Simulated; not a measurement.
An ordered 8-atom cell of B4AsN3 on the zincblende lattice (P-4m2), relaxed with r2SCAN. It is tetragonal, P-4m2 (No. 115); conventional cell a = 2.768 Å, c = 7.878 Å, 7.55 Å³ an atom. Around N lie 4 B at 1.63 Å; around B lie 4 N at 1.63 Å; around B lie 2 N at 1.63 Å and 2 As at 1.93 Å; around As lie 4 B at 1.93 Å and 4 As at 2.77 Å.

```
N B As
1.0
     2.76833    0.00000    0.00000
     0.00000    2.76833    0.00000
     0.00000    0.00000    7.87769
N B As
3 4 1
Direct
  0.00000 0.00000 0.21973
  0.50000 0.50000 0.00000
  0.00000 0.00000 0.78027
  0.00000 0.50000 0.11016
  0.50000 0.00000 0.88984
  0.00000 0.50000 0.67162
  0.50000 0.00000 0.32838
  0.50000 0.50000 0.50000
```

The questions ask for values computed with a PAW code on this geometry. These are computed values for a non-magnetic cell that may be hypothetical; none is a measurement.

(1) Is there a gap with PBE, and of what kind?

(2) What does PBE+SOC give for the gap (10×10×4 mesh)?

(3) What does HSE06 give for the gap (6×6×2 mesh)?

(4) What does PBE0 give for the gap (6×6×2 mesh)?

(5) What are ε∞ and the Born charges with r2SCAN?

Answers

(1) With PBE the valence top lies at X and the conduction bottom at Γ, 0.21 eV higher; the smallest vertical gap, at Γ, is 0.59 eV.

(2) With PBE+SOC the valence top lies at X and the conduction bottom at Γ, 0.21 eV higher; the smallest vertical gap, at Γ, is 0.52 eV. The gap differs by 0.00 eV from PBE's.

(3) HSE06 gives an indirect gap of 1.02 eV, from X to Γ; the least direct gap is 1.45 eV at Γ. The gap differs by +0.81 eV from PBE's.

(4) With PBE0 the valence top lies at X and the conduction bottom at Γ, 1.76 eV higher; the smallest vertical gap, at Γ, is 2.19 eV. The gap differs by +1.55 eV from PBE's.

(5) ε∞: 7.1 along x and y, 5.9 along z. Born charges, averaged over directions: N -2.35 to -1.94, B +0.68 to +2.33, As +0.20 e. The program warns that the response isn't settled on this k mesh.

Only the levels marked +SOC include spin-orbit coupling.

The meshes of the hybrids are coarse, so their gaps aren't converged to the digits shown.

Timing: 7 timed runs behind this (inputs of 8 atoms) took 5.7 s to 3.5 min of wall time each (median 26 s), on 4 threads of Arm Neoverse V1. For example: PBE band structure, 5.7 s; r2SCAN relaxation, 21 s; PBE relaxation, 22 s; HSE06 single point, 40 s; PBE0 single point, 41 s. Launch command: `dft run input.yaml --threads 4 --pin off --max-ram 6451MiB --backend cpu --events-out ev --progress --plain --runs-dir out`. Each time covers all that its run computed. The hosts were shared with other jobs. The program was a development build.
